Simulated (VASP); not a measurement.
# SiO2 in VASP: a series of runs, part 2 of 2

VASP 6.6.1. Earlier steps stand in the parts before.

**4. Single point, PBE+D3(BJ)**

INCAR

```
  PREC = Accurate
  ENCUT = 520
  EDIFF = 1E-7
  ISMEAR = 0
  SIGMA = 0.02
  LREAL = F
  LASPH = T
  NELM = 100
  ALGO = Normal
  ISIF = 2
  LWAVE = F
  LCHARG = F
  LDIPOL = T
  IDIPOL = 3
  DIPOL = 0.5 0.5 0.500
  GGA = PE
  IVDW = 12
  NBANDS = 15
```

KPOINTS

```
Automatic mesh
0
Gamma
  9 9 1
```

POSCAR

```
SiO2
1.0
    2.6885251473      0.0000000000      0.0000000000
   -1.3442625737      2.3283310763      0.0000000000
    0.0000000000      0.0000000000     32.0000000000
Si O
1 2
Direct
    0.0000000000      0.0000000000      0.5000000000
    0.3333333333      0.6666666667      0.5286754695
    0.6666666667      0.3333333333      0.4713245305
```

Potentials or basis: VASP PAW PBE potentials, release 64 (Si, O).

Launch:

```sh
$ cat potpaw_PBE.64/Si/POTCAR potpaw_PBE.64/O/POTCAR > POTCAR
$ mpirun -np 1 vasp_std > vasp.out
```

OUTCAR:

```text
PREC = Accurate
   ENCUT = 520
   EDIFF = 1E-7
   ISMEAR = 0
   LREAL = F
   LASPH = T
   NELM = 100
   ISIF = 2
   GGA = PE
   IVDW = 12
 IVDW          = 12

 ion  position               nearest neighbor table
   1  0.000  0.000  0.500-   2 1.80   3 1.80   3 1.80   2 1.80   3 1.80   2 1.80
   2  0.333  0.667  0.529-   1 1.80   1 1.80   1 1.80
   3  0.667  0.333  0.471-   1 1.80   1 1.80   1 1.80

  LATTYP: Found a hexagonal cell.
 ALAT       =     2.6885251473
 C/A-ratio  =    11.9024365579

  Lattice vectors:

 A1 = (   2.6885251473,   0.0000000000,   0.0000000000)
 A2 = (  -1.3442625737,   2.3283310763,   0.0000000000)
 A3 = (   0.0000000000,   0.0000000000,  32.0000000000)

Analysis of symmetry for initial positions (statically):
=====================================================================
 Subroutine PRICEL returns:
 Original cell was already a primitive cell.

 Routine SETGRP: Setting up the symmetry group for a
 hexagonal supercell.

 Subroutine GETGRP returns: Found 12 space group operations
 (whereof 12 operations were pure point group operations)
 out of a pool of 24 trial point group operations.

[... 179 lines left out ...]
     14       2.1211      0.00000
[... 185 lines left out ...]
      2     -24.6427      2.00000
      3     -14.8641      2.00000
      4     -12.7011      2.00000
      5     -12.7011      2.00000
      6     -11.1052      2.00000
      7      -7.7791      2.00000
      8      -7.7791      2.00000
      9       3.4731      0.00000
     10       6.8219      0.00000
     11       6.8219      0.00000
     12       6.8296      0.00000
     13       7.1110      0.00000
     14       8.4937      0.00000
     15       8.4937      0.00000

------------------------ aborting loop because EDIFF is reached ----------------------------------------

 vacuum level on the upper side and lower side of the slab       (xc-potential included)        -0.011        -0.011

 Edisp (eV)   -0.38791

 E8    (eV) :    -0.1418

  FORCE on cell =-STRESS in cart. coord.  units (eV):
  Direction    XX          YY          ZZ          XY          YZ          ZX
  --------------------------------------------------------------------------------------
  -------------------------------------------------------------------------------------
  Total       0.14642     0.14642    -0.02799    -0.00000     0.00000    -0.00000
  in kB       1.17116     1.17116    -0.22390    -0.00000     0.00000    -0.00000
  external pressure =        0.71 kB  Pullay stress =        0.00 kB

 VOLUME and BASIS-vectors are now :
 -----------------------------------------------------------------------------
  energy-cutoff  :      520.00
  volume of cell :      200.31
      direct lattice vectors                 reciprocal lattice vectors
     2.688525147  0.000000000  0.000000000     0.371951142  0.214746092  0.000000000
    -1.344262574  2.328331076  0.000000000     0.000000000  0.429492184  0.000000000
     0.000000000  0.000000000 32.000000000     0.000000000  0.000000000  0.031250000

 POSITION                                       TOTAL-FORCE (eV/Angst)
 -----------------------------------------------------------------------------------
      0.00000      0.00000     16.00000        -0.000000      0.000000      0.000000
     -0.00000      1.55222     16.91762        -0.000000     -0.000000      0.013355
      1.34426      0.77611     15.08238         0.000000      0.000000     -0.013355
 -----------------------------------------------------------------------------------
    total drift:                                0.000000      0.000000     -0.000000

  FREE ENERGIE OF THE ION-ELECTRON SYSTEM (eV)
  ---------------------------------------------------
  free  energy   TOTEN  =       -23.1492577682 eV

  energy  without entropy=      -23.1492577682  energy(sigma->0) =      -23.14925777

 vacuum level on the upper side and lower side of the slab         1.822         1.822
```

stdout:

```text
POSCAR found type information on POSCAR SiO
 POSCAR found :  2 types and       3 ions
 scaLAPACK will be used
 LDA part: xc-table for (Slater+PW92), standard interpolation
 POSCAR, INCAR and KPOINTS ok, starting setup
 FFT: planning ... GRIDC
 FFT: planning ... GRID_SOFT
 FFT: planning ... GRID
 WAVECAR not read
 entering main loop
```

Wall time 27 s (1 thread of Intel Xeon 6975P-C (Granite Rapids), shared host); peak memory 0.3 GiB.

What came out:

```yaml
Free_energy: -23.1493 eV
Largest_force: 0.013 eV/Å
Band_gap_on_the_k_mesh: 6.72 eV, indirect (least direct gap 7.28 eV)
Dispersion_energy_per_atom: -0.129 eV
```

Forces in eV/Å, atoms in the order of the input:
```
Si   0.000  0.000  0.000
O    0.000  0.000  0.013
O    0.000  0.000 -0.013
```

Levels at points of the mesh, in eV from the valence-band top:
```
           k point  band 5  band 6  band 7  band 8  band 9  band 10  band 11  band 12
(0.00, 0.00, 0.00)   -1.89   -0.82   -0.82   -0.55    6.72     8.49     8.86     8.94
```

As with any semilocal functional, this PBE gap is likely too small.

**5. Single point, PBE+D3(BJ)**

This run uses another cell than the first one, of 53.96 Å³/atom, 0.808 times its volume.

INCAR

```
ALGO     = Normal         # electronic algorithm
DIPOL    = 0.5 0.5 0.500
EDIFF    = 1E-6           # SCF threshold, eV
ENCUT    = 520            # plane-wave cutoff, eV
GGA      = PE             # functional
IDIPOL   = 3            
ISIF     = 2              # what is computed and relaxed
ISMEAR   = 0              # smearing method
IVDW     = 12             # dispersion correction
LASPH    = True           # aspherical terms in the spheres
LCHARG   = False          # write CHGCAR
LDIPOL   = True         
LREAL    = False          # projectors in reciprocal space
LWAVE    = False          # write WAVECAR
NBANDS   = 15             # bands
NELM     = 60             # most SCF steps
PREC     = Accurate       # precision mode
SIGMA    = 0.1            # smearing width, eV
```

KPOINTS

```
k-points
0
Gamma
  9 9 1
```

POSCAR

```
SiO2
1.0
    2.4169185600      0.0000000000      0.0000000000
   -1.2084592800      2.0931128718      0.0000000000
    0.0000000000      0.0000000000     32.0000000000
Si O
1 2
Direct
    0.0000000000      0.0000000000      0.5000000000
    0.3333333333      0.6666666667      0.5320302533
    0.6666666667      0.3333333333      0.4679697467
```

Launch:

```sh
$ cat potpaw_PBE.64/Si/POTCAR potpaw_PBE.64/O/POTCAR > POTCAR
$ mpirun -np 1 vasp_std > vasp.out
```

Run time: 20 s. Hardware: 1 thread of Intel Xeon 6975P-C (Granite Rapids), shared host; peak memory 0.27 GiB.

It converged, with:

| Item | Value |
| --- | --- |
| Free energy | -21.6484 eV |
| Largest force | 1.116 eV/Å |
| Band gap on the k mesh | 8.14 eV, direct |
| Dispersion energy per atom | -0.160 eV |

Forces in eV/Å, atoms in the order of the input:
```
Si   0.000  0.000  0.000
O    0.000  0.000 -1.116
O    0.000  0.000  1.116
```

Levels at points of the mesh, in eV from the valence-band top:
| k point | band 4 | band 5 | band 6 | band 7 | band 8 | band 9 | band 10 | band 11 | band 12 | band 13 |
| --- | --- | --- | --- | --- | --- | --- | --- | --- | --- | --- |
| (0.00, 0.00, 0.00) | -1.76 | -1.01 | -1.01 | 0.00 | 0.00 | 8.14 | 8.83 | 9.05 | 9.33 | 9.47 |
